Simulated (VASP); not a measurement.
# Ti: density of states

Ti, Fm-3m (no. 225), 1 atom in the cell. PBE; PAW potentials Ti_sv (PBE set).

What the run is for: density of states.

## Input

INCAR.step1:
```
SYSTEM = Ti
  GGA = PE
  ISMEAR = 1
  SIGMA = 0.1
  LWAVE = .False.
  LCHARG = .True.
  NBANDS = 20
  PREC = Accurate
  LASPH = .True.
  LREAL = .False.
  ALGO = Normal
  EDIFF = 1E-6
  NELM = 120
  GGA_COMPAT = .False.
  ENCUT = 550
  LMAXMIX = 4
```

INCAR.step2, as INCAR.step1 but for:
```
- ISMEAR = 1
- SIGMA = 0.1
- LCHARG = .True.
+ ISMEAR = -5
+ LCHARG = .False.
+ NEDOS = 4001
+ LORBIT = 11
+ EMIN = -8.4078
+ EMAX = 16.5922
+ ICHARG = 11
```

KPOINTS.step1:
```
k-points
0
Gamma
  13 13 13
```

KPOINTS.step2:
```
Automatic mesh
0
Gamma
  34 34 34
  0 0 0
```

POSCAR:
```
Ti
1.0
    0.0000000000      2.0300000000      2.0300000000
    2.0300000000      0.0000000000      2.0300000000
    2.0300000000      2.0300000000      0.0000000000
Ti
1
Direct
    0.0000000000      0.0000000000      0.0000000000
```

Commands (each step's output is kept before the next begins):
```
cat potpaw_PBE.64/Ti_sv/POTCAR > POTCAR
cp INCAR.step1 INCAR
cp KPOINTS.step1 KPOINTS
mpirun -np 1 vasp_std > vasp.out
cp INCAR.step2 INCAR
cp KPOINTS.step2 KPOINTS
mpirun -np 1 vasp_std > vasp.out
```

## Result

- States at the Fermi level (1/eV/atom): 1.702
- Gap on the mesh (eV): 0.000
- Fermi level (eV): 8.622

VASP 6.6.1 took 67 s on 1 core (Intel Xeon 6975P-C (Granite Rapids)), a shared host.
